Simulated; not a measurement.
# A defect in a wire: Pt wire along [100], 4 atoms a period, Ag in place of one Pt, part 3 of 5

What does the defect do to the conductance?

DFT PBE, plane waves, PAW; relaxation of a wire's period (the session's first sound run).

So far, conductance of the lead as this run defines it (G₀): step 3 (the perfect wire, box 8.8 × 8.8 Å) 3.99.

**4. Relaxing the junction**

This step: DFT PBE, plane waves, PAW; relaxation of a junction in a wire, ends held.

System of this step: Pt wire along [100], 4 atoms a period, Ag in place of one Pt. The cell holds 28 atoms: 27 Pt and 1 Ag. Cell: a = 8.785 Å, b = 8.785 Å, c = 26.820 Å, α = 90.0°, β = 90.0°, γ = 90.0°. Regions: held atoms, 16 atoms (16 Pt); free atoms, 12 atoms (11 Pt and 1 Ag). Vacuum lies along a and b. The structure's axis is c.

12 atoms at the defect are free to relax, while 16 stay where the perfect wire has them, so that the ends still repeat as a lead. The cutoff is set under the files' recommended one to save time.

The input, input.yaml:

```yaml
crystal:
  lattice:
    - [8.785, 0.0, 0.0]
    - [0.0, 8.785, 0.0]
    - [0.0, 0.0, 26.8202765694]
  atoms:
    - { symbol: Pt, position: [0.395518807, 0.395518807, 0.0], spin: 0.4 }
    - { symbol: Pt, position: [0.604481193, 0.604481193, 0.0], spin: 0.4 }
    - { symbol: Pt, position: [0.395518807, 0.604481193, 0.071428571], spin: 0.4 }
    - { symbol: Pt, position: [0.604481193, 0.395518807, 0.071428571], spin: 0.4 }
    - { symbol: Pt, position: [0.395518807, 0.395518807, 0.142857143], spin: 0.4 }
    - { symbol: Pt, position: [0.604481193, 0.604481193, 0.142857143], spin: 0.4 }
    - { symbol: Pt, position: [0.395518807, 0.604481193, 0.214285714], spin: 0.4 }
    - { symbol: Pt, position: [0.604481193, 0.395518807, 0.214285714], spin: 0.4 }
    - { symbol: Pt, position: [0.395518807, 0.395518807, 0.285714286], spin: 0.4 }
    - { symbol: Pt, position: [0.604481193, 0.604481193, 0.285714286], spin: 0.4 }
    - { symbol: Pt, position: [0.395518807, 0.604481193, 0.357142857], spin: 0.4 }
    - { symbol: Pt, position: [0.604481193, 0.395518807, 0.357142857], spin: 0.4 }
    - { symbol: Pt, position: [0.395518807, 0.395518807, 0.428571429], spin: 0.4 }
    - { symbol: Ag, position: [0.604481193, 0.604481193, 0.428571429], spin: 0.3 }
    - { symbol: Pt, position: [0.395518807, 0.604481193, 0.5], spin: 0.4 }
    - { symbol: Pt, position: [0.604481193, 0.395518807, 0.5], spin: 0.4 }
    - { symbol: Pt, position: [0.395518807, 0.395518807, 0.571428571], spin: 0.4 }
    - { symbol: Pt, position: [0.604481193, 0.604481193, 0.571428571], spin: 0.4 }
    - { symbol: Pt, position: [0.395518807, 0.604481193, 0.642857143], spin: 0.4 }
    - { symbol: Pt, position: [0.604481193, 0.395518807, 0.642857143], spin: 0.4 }
    - { symbol: Pt, position: [0.395518807, 0.395518807, 0.714285714], spin: 0.4 }
    - { symbol: Pt, position: [0.604481193, 0.604481193, 0.714285714], spin: 0.4 }
    - { symbol: Pt, position: [0.395518807, 0.604481193, 0.785714286], spin: 0.4 }
    - { symbol: Pt, position: [0.604481193, 0.395518807, 0.785714286], spin: 0.4 }
    - { symbol: Pt, position: [0.395518807, 0.395518807, 0.857142857], spin: 0.4 }
    - { symbol: Pt, position: [0.604481193, 0.604481193, 0.857142857], spin: 0.4 }
    - { symbol: Pt, position: [0.395518807, 0.604481193, 0.928571429], spin: 0.4 }
    - { symbol: Pt, position: [0.604481193, 0.395518807, 0.928571429], spin: 0.4 }
magnetization:
  spin_polarized: true
kpoints:
  mp_grid: { grid: [1, 1, 1] }
scf:
  occupations: { method: fermi_dirac, width: 0.1 }
hamiltonian:
  xc: pbe
relax:
  constraints: [{ sites: [0, 1, 2, 3, 4, 5, 6, 7, 20, 21, 22, 23, 24, 25, 26, 27] }]
  f_tol: 0.06
  max_steps: 35
basis:
  ecutwfc: "350 eV"
```

Run with:

```sh
dft run input.yaml --threads 4 --pin off --max-ram 16384MiB --backend cpu --events-out ev --progress --plain --runs-dir out
```

Numbers of over 12 decimals in the logs are rounded to 6 here.

The log of the run:

```text
[...]
Warning: crystal.symmetry: narrowed to the stabiliser of the relax constraints — unitary ops 4 → 2; lowered at sites 6, 7, 18, 19 (the operations that carried what is held of a site onto what its image site leaves free; the constrained walk keeps no symmetry that its constraints do not admit)
[...]
Crystal: 28 atoms, lattice volume = 2069.888 Å³
Basis set: ecut = 350 eV, 30697 PW (Γ), exchange–correlation on 108×108×360 points (8 copies of the dense FFT grid, shifted against one another)
Bands: 310, of which v1, the nominal top of the filled ones, is band 253 counted from 1 (252 counted from 0)
Symmetry: 2 space group operations
k-points: 1
[...]
Starting moments: Σ|m| = 11.1 μB on 28 of 28 sites
[...]
SCF iter   1: F=—  HF=-345664.995455 eV  |F-HF|=—  |Δ(HF+E_count)|=         —  Δρ=1.59e-2 (↑1.30e-2 ↓1.59e-2)  dr2=2.36e1  dr2_m=2.46e-1  M=8.612 μB ∫|m|=8.678 μB  β_m=0.30  ethr=3.10e-3  ⟨swp⟩=6.0  Hψ=2266  notcnv=0  defer=16
[...]
SCF iter  24: F=-345659.102565 eV  HF=-345659.102568 eV  |F-HF|=2.73e-6  |Δ(HF+E_count)|=   3.19e-6  Δρ=9.93e-6 (↑6.91e-6 ↓9.93e-6)  dr2=4.30e-6  dr2_m=1.09e-6  M=12.355 μB ∫|m|=12.780 μB  ethr=3.36e-9  ⟨swp⟩=1.0  Hψ=1603  notcnv=0
SCF 1 converged in 24 iterations: F = -345659.102565 eV  dr2 = 4.30e-6
[...]
relax step   1: F+E_penalty+E_count = -345659.10256546 eV  Δ(F+E_penalty+E_count) = +0.000e0 eV  max|allowed force component| = 1.554e0 eV/Å  Δτ_max = 0.0000 Å  (24 SCF iters, dr2 threshold 9.00e-5 eV, accepted)
[...]
SCF iter   6: F=-345659.370411 eV  HF=-345659.370454 eV  |F-HF|=4.32e-5  |Δ(HF+E_count)|=   6.87e-5  Δρ=2.35e-5 (↑2.35e-5 ↓2.28e-5)  dr2=5.51e-5  dr2_m=5.24e-6  M=12.618 μB ∫|m|=13.039 μB  ethr=7.56e-9  ⟨swp⟩=2.0  Hψ=1897  notcnv=0
SCF 2 converged in 6 iterations: F = -345659.370411 eV  dr2 = 5.51e-5
relax step   2: F+E_penalty+E_count = -345659.37041097 eV  Δ(F+E_penalty+E_count) = -2.678e-1 eV  max|allowed force component| = 2.453e-1 eV/Å  Δτ_max = 0.1984 Å  (6 SCF iters, dr2 threshold 1.00e-4 eV, accepted)
SCF iter   1: F=—  HF=-345659.391953 eV  |F-HF|=—  |Δ(HF+E_count)|=         —  Δρ=2.51e-3 (↑1.55e-3 ↓2.51e-3)  dr2=1.96e-1  dr2_m=2.44e-2  M=12.702 μB ∫|m|=13.124 μB  β_m=0.30  ethr=2.25e-4  ⟨swp⟩=4.0  Hψ=1250  notcnv=0  defer=52
[...]
SCF iter   9: F=-345659.408532 eV  HF=-345659.408533 eV  |F-HF|=9.42e-7  |Δ(HF+E_count)|=   1.66e-7  Δρ=3.57e-6 (↑3.18e-6 ↓3.57e-6)  dr2=1.18e-6  dr2_m=1.09e-7  M=12.783 μB ∫|m|=13.215 μB  ethr=5.77e-10  ⟨swp⟩=2.0  Hψ=1985  notcnv=0
SCF 3 converged in 9 iterations: F = -345659.408532 eV  dr2 = 1.18e-6
relax step   3: F+E_penalty+E_count = -345659.40853229 eV  Δ(F+E_penalty+E_count) = -3.812e-2 eV  max|allowed force component| = 3.199e-1 eV/Å  Δτ_max = 0.1220 Å  (9 SCF iters, dr2 threshold 3.76e-6 eV, accepted)
[... from here on, the SCF cycles and remarks between the steps are left out ...]
relax step   4: F+E_penalty+E_count = -345659.42725286 eV  Δ(F+E_penalty+E_count) = -1.872e-2 eV  max|allowed force component| = 1.781e-1 eV/Å  Δτ_max = 0.0974 Å  (8 SCF iters, dr2 threshold 6.40e-6 eV, accepted)
relax step   5: F+E_penalty+E_count = -345659.44613995 eV  Δ(F+E_penalty+E_count) = -1.889e-2 eV  max|allowed force component| = 5.057e-2 eV/Å  Δτ_max = 0.1949 Å  (8 SCF iters, dr2 threshold 9.83e-6 eV, accepted)
relax step   6: F+E_penalty+E_count = -345659.44614783 eV  Δ(F+E_penalty+E_count) = -7.880e-6 eV  max|allowed force component| = 5.084e-2 eV/Å  Δτ_max = 0.0000 Å  (6 SCF iters, accepted)
relax step   7: F+E_penalty+E_count = -345659.46219569 eV  Δ(F+E_penalty+E_count) = -1.605e-2 eV  max|allowed force component| = 1.510e-1 eV/Å  Δτ_max = 0.1951 Å  (12 SCF iters, accepted)
relax step   8: F+E_penalty+E_count = -345659.51376674 eV  Δ(F+E_penalty+E_count) = -5.157e-2 eV  max|allowed force component| = 2.118e-1 eV/Å  Δτ_max = 0.1981 Å  (8 SCF iters, dr2 threshold 2.28e-5 eV, accepted)
relax step   9: F+E_penalty+E_count = -345659.65597641 eV  Δ(F+E_penalty+E_count) = -1.422e-1 eV  max|allowed force component| = 2.304e-1 eV/Å  Δτ_max = 0.1955 Å  (8 SCF iters, dr2 threshold 4.49e-5 eV, accepted)
relax step  10: F+E_penalty+E_count = -345659.77533572 eV  Δ(F+E_penalty+E_count) = -1.194e-1 eV  max|allowed force component| = 3.231e-1 eV/Å  Δτ_max = 0.1945 Å  (10 SCF iters, dr2 threshold 5.31e-5 eV, accepted)
relax step  11: F+E_penalty+E_count = -345659.81910828 eV  Δ(F+E_penalty+E_count) = -4.377e-2 eV  max|allowed force component| = 1.205e-1 eV/Å  Δτ_max = 0.2000 Å  (7 SCF iters, dr2 threshold 1.00e-4 eV, accepted)
relax step  12: F+E_penalty+E_count = -345659.85417795 eV  Δ(F+E_penalty+E_count) = -3.507e-2 eV  max|allowed force component| = 1.639e-1 eV/Å  Δτ_max = 0.1949 Å  (13 SCF iters, accepted)
relax step  13: F+E_penalty+E_count = -345659.95168854 eV  Δ(F+E_penalty+E_count) = -9.751e-2 eV  max|allowed force component| = 3.513e-1 eV/Å  Δτ_max = 0.1954 Å  (11 SCF iters, dr2 threshold 3.73e-6 eV, accepted)
relax step  14: F+E_penalty+E_count = -345660.08706894 eV  Δ(F+E_penalty+E_count) = -1.354e-1 eV  max|allowed force component| = 3.364e-1 eV/Å  Δτ_max = 0.1921 Å  (7 SCF iters, dr2 threshold 1.00e-4 eV, accepted)
relax step  15: F+E_penalty+E_count = -345660.14111505 eV  Δ(F+E_penalty+E_count) = -5.405e-2 eV  max|allowed force component| = 5.645e-1 eV/Å  Δτ_max = 0.1948 Å  (7 SCF iters, dr2 threshold 1.00e-4 eV, accepted)
relax step  16: F+E_penalty+E_count = -345660.20300122 eV  Δ(F+E_penalty+E_count) = -6.189e-2 eV  max|allowed force component| = 2.130e-1 eV/Å  Δτ_max = 0.2000 Å  (7 SCF iters, dr2 threshold 1.00e-4 eV, accepted)
relax step  17: F+E_penalty+E_count = -345660.22690457 eV  Δ(F+E_penalty+E_count) = -2.390e-2 eV  max|allowed force component| = 1.614e-1 eV/Å  Δτ_max = 0.1551 Å  (10 SCF iters, dr2 threshold 6.46e-6 eV, accepted)
relax step  18: F+E_penalty+E_count = -345660.26301610 eV  Δ(F+E_penalty+E_count) = -3.611e-2 eV  max|allowed force component| = 1.346e-1 eV/Å  Δτ_max = 0.1943 Å  (10 SCF iters, dr2 threshold 3.71e-6 eV, accepted)
relax step  19: F+E_penalty+E_count = -345660.29096763 eV  Δ(F+E_penalty+E_count) = -2.795e-2 eV  max|allowed force component| = 2.727e-1 eV/Å  Δτ_max = 0.1957 Å  (11 SCF iters, dr2 threshold 1.04e-5 eV, accepted)
relax step  20: F+E_penalty+E_count = -345660.30052847 eV  Δ(F+E_penalty+E_count) = -9.561e-3 eV  max|allowed force component| = 6.242e-2 eV/Å  Δτ_max = 0.0983 Å  (6 SCF iters, dr2 threshold 5.17e-5 eV, accepted)
SCF iter   1: F=—  HF=-345660.297829 eV  |F-HF|=—  |Δ(HF+E_count)|=         —  Δρ=1.26e-3 (↑9.94e-4 ↓1.26e-3)  dr2=2.09e-2  dr2_m=2.58e-3  M=11.702 μB ∫|m|=12.120 μB  β_m=0.65  ethr=4.77e-5  ⟨swp⟩=3.0  Hψ=1586  notcnv=0  defer=44
[...]
SCF iter  11: F=-345660.303122 eV  HF=-345660.303122 eV  |F-HF|=2.17e-8  |Δ(HF+E_count)|=   8.38e-9  Δρ=6.55e-7 (↑5.59e-7 ↓6.55e-7)  dr2=3.01e-8  dr2_m=4.10e-9  M=11.660 μB ∫|m|=12.076 μB  ethr=1.98e-11  ⟨swp⟩=2.0  Hψ=2162  notcnv=0
SCF 21 converged in 11 iterations: F = -345660.303122 eV  dr2 = 3.01e-8
relax step  21: F+E_penalty+E_count = -345660.30312159 eV  Δ(F+E_penalty+E_count) = -2.593e-3 eV  max|allowed force component| = 5.024e-2 eV/Å  Δτ_max = 0.0510 Å  (11 SCF iters, accepted)
SCF converged after 11 iterations
Magnetization: 11.6597 μB (258.3298 up, 246.6702 down)
Absolute magnetization: 12.0784 μB (∫|ρ↑−ρ↓|, with the PAW one-centre terms)
[...]
Per-site moments (μB) at R_I (Å): [(0.388530, 1.070900), (0.383750, 1.070900), (0.379192, 1.070900), (0.379192, 1.070900), (0.364277, 1.070900), (0.386575, 1.070900), (0.356521, 1.070900), (0.356521, 1.070900), (0.313743, 1.029791), (0.308900, 1.029791), (0.276868, 1.035286), (0.276868, 1.035286), (0.537172, 1.059762), (0.020830, 1.142567), (0.487775, 1.059762), (0.487775, 1.059762), (0.073659, 1.007333), (0.046307, 1.007333), (0.098212, 1.013648), (0.098212, 1.013648), (0.326275, 1.070900), (0.315740, 1.070900), (0.366772, 1.070900), (0.366772, 1.070900), (0.376035, 1.070900), (0.386098, 1.070900), (0.387832, 1.070900), (0.387832, 1.070900)]
Free energy (F): -345660.303122 eV
[...]
Internal energy: -345658.630674 eV  (E = F + TS)
E sigma→0 (E₀):  -345659.466898 eV
Entropy (-TS):   -1.672448 eV (-59.730 meV/atom)
Fermi energy:    0.804507 eV
[...]
--- Forces (eV/Å), atoms counted from 1 ---
  atom   1  Pt    -0.08161007    -0.08161007     0.00810256
  atom   2  Pt     0.04512311     0.04512311    -0.00179270
  atom   3  Pt    -0.04984883     0.06098643     0.01278853
  atom   4  Pt     0.06098643    -0.04984883     0.01278853
  atom   5  Pt    -0.00369418    -0.00369418     0.08659522
  atom   6  Pt    -0.02011621    -0.02011621     0.10030755
  atom   7  Pt     0.38717086    -0.34526225     0.65771567
  atom   8  Pt    -0.34526225     0.38717086     0.65771567
  atom   9  Pt    -0.00106799    -0.00106799    -0.00084351
  atom  10  Pt    -0.00689903    -0.00689903    -0.01183680
  atom  11  Pt     0.00575588     0.00054211     0.01302988
  atom  12  Pt     0.00054211     0.00575588     0.01302988
  atom  13  Pt     0.00168886     0.00168886    -0.00499286
  atom  14  Ag     0.02879412     0.02879412    -0.05023711
  atom  15  Pt    -0.01960802     0.00041423     0.03454830
  atom  16  Pt     0.00041423    -0.01960802     0.03454830
  atom  17  Pt    -0.01378025    -0.01378025     0.01713632
  atom  18  Pt     0.00651184     0.00651184    -0.00782320
  atom  19  Pt     0.00961996    -0.00898848    -0.01798420
  atom  20  Pt    -0.00898848     0.00961996    -0.01798420
  atom  21  Pt     0.40634991     0.40634991    -0.60921177
  atom  22  Pt    -0.41496500    -0.41496500    -0.69679162
  atom  23  Pt     0.01785156    -0.02660435    -0.10430400
  atom  24  Pt    -0.02660435     0.01785156    -0.10430400
  atom  25  Pt    -0.04769167    -0.04769167     0.00472749
  atom  26  Pt     0.06361705     0.06361705    -0.02685453
  atom  27  Pt    -0.07589015     0.08159589     0.00095620
  atom  28  Pt     0.08159589    -0.07589015     0.00095620
  max |Σ_I F_I| component: 1.42e-5 eV/Å
--- Relaxed structure (21 steps of the walk, 21 accepted, 0 SCFs on fresh bases) ---
  F+E_penalty+E_count = -345660.30312159 eV   max|allowed force component| = 5.024e-2 eV/Å
  atoms:
    - { symbol: Pt, position: [0.395519, 0.395519, 7.142855156556342e-11] }
    - { symbol: Pt, position: [0.604481, 0.604481, 7.142855156556342e-11] }
    - { symbol: Pt, position: [0.395519, 0.604481, 0.071429] }
    - { symbol: Pt, position: [0.604481, 0.395519, 0.071429] }
    - { symbol: Pt, position: [0.395519, 0.395519, 0.142857] }
    - { symbol: Pt, position: [0.604481, 0.604481, 0.142857] }
    - { symbol: Pt, position: [0.395519, 0.604481, 0.214286] }
    - { symbol: Pt, position: [0.604481, 0.395519, 0.214286] }
    - { symbol: Pt, position: [0.392808, 0.392808, 0.292730] }
    - { symbol: Pt, position: [0.593749, 0.593749, 0.292735] }
    - { symbol: Pt, position: [0.390215, 0.592228, 0.372603] }
    - { symbol: Pt, position: [0.592228, 0.390215, 0.372603] }
    - { symbol: Pt, position: [0.411467, 0.411467, 0.458115] }
    - { symbol: Ag, position: [0.695888, 0.695888, 0.384534] }
    - { symbol: Pt, position: [0.486705, 0.693585, 0.463515] }
    - { symbol: Pt, position: [0.693585, 0.486705, 0.463515] }
    - { symbol: Pt, position: [0.407432, 0.407432, 0.554462] }
    - { symbol: Pt, position: [0.603913, 0.603913, 0.551891] }
    - { symbol: Pt, position: [0.405701, 0.603492, 0.634794] }
    - { symbol: Pt, position: [0.603492, 0.405701, 0.634794] }
    - { symbol: Pt, position: [0.395519, 0.395519, 0.714286] }
    - { symbol: Pt, position: [0.604481, 0.604481, 0.714286] }
    - { symbol: Pt, position: [0.395519, 0.604481, 0.785714] }
    - { symbol: Pt, position: [0.604481, 0.395519, 0.785714] }
    - { symbol: Pt, position: [0.395519, 0.395519, 0.857143] }
    - { symbol: Pt, position: [0.604481, 0.604481, 0.857143] }
    - { symbol: Pt, position: [0.395519, 0.604481, 0.928571] }
    - { symbol: Pt, position: [0.604481, 0.395519, 0.928571] }
```

The job ended after 8.1 min (4 threads of Arm Neoverse V2, shared host; peak memory 2.9 GiB; 32 min of CPU time).

The steps of the relaxation:

```
step  energy less that of the first step (eV)  largest force component (eV/Å)
   1                                   0.0000                          1.5536
   2                                  -0.2678                          0.2453
   3                                  -0.3060                          0.3199
   4                                  -0.3247                          0.1781
   5                                  -0.3436                          0.0506
   6                                  -0.3436                          0.0508
   7                                  -0.3596                          0.1510
   8                                  -0.4112                          0.2118
   9                                  -0.5534                          0.2304
  10                                  -0.6728                          0.3231
  11                                  -0.7165                          0.1205
  12                                  -0.7516                          0.1639
  13                                  -0.8491                          0.3513
  14                                  -0.9845                          0.3364
  15                                  -1.0385                          0.5645
  16                                  -1.1004                          0.2130
  17                                  -1.1243                          0.1614
  18                                  -1.1605                          0.1346
  19                                  -1.1884                          0.2727
  20                                  -1.1980                          0.0624
  21                                  -1.2006                          0.0502
```

The atoms that moved most (Å):

```
atom      dx      dy      dz  length
Ag14   0.803   0.803  -1.181   1.638
Pt15   0.801   0.783  -0.979   1.487
Pt16   0.783   0.801  -0.979   1.487
Pt13   0.140   0.140   0.792   0.817
Pt18  -0.005  -0.005  -0.524   0.524
Pt17   0.105   0.105  -0.455   0.479
Pt12  -0.108  -0.047   0.415   0.431
Pt11  -0.047  -0.108   0.415   0.431
```

Numbers from this step:

```
energy at zero smearing : -345659.4669 eV
total moment            : 11.66 μB
absolute moment         : 12.08 μB
```

Site moment by element, in μB:

```
element  atoms   mean  spread (r.m.s.)  least  largest
     Pt     27  0.330            0.119  0.046    0.537
     Ag      1  0.021            0.000  0.021    0.021
```

The atoms farthest from the mean of their element:

```
atom        x, y, z (Å)  site moment (μB)
Pt18  5.31, 5.31, 14.80             0.046
Pt17  3.58, 3.58, 14.87             0.074
Pt19  3.56, 5.30, 17.03             0.098
Pt20  5.30, 3.56, 17.03             0.098
Pt13  3.61, 3.61, 12.29             0.537
Pt16  6.09, 4.28, 12.43             0.488
Pt15  4.28, 6.09, 12.43             0.488
 Pt1   3.47, 3.47, 0.00             0.389
```

The largest force component on a free atom ends at 0.050 eV/Å, under the limit of 0.06. Ag ends nearest to Pt at 2.77 Å, Pt at 2.80 Å, Pt at 2.80 Å, Pt at 2.85 Å and Pt at 2.85 Å. 5 atoms of the wire itself, hydrogen apart, moved by over 0.45 Å, up to 1.49 Å.

(Continued in part 4 of 5.)

[Logs are printed without paths, hosts, clocks, repeated set-up lines and the standing remarks that a program may print on its own settings, such as how far it seeks lower states.]

[Hosts, paths, dates, database ids (printed as entryN), source tags and the programs' standing remarks are cut or masked in the printed files.]
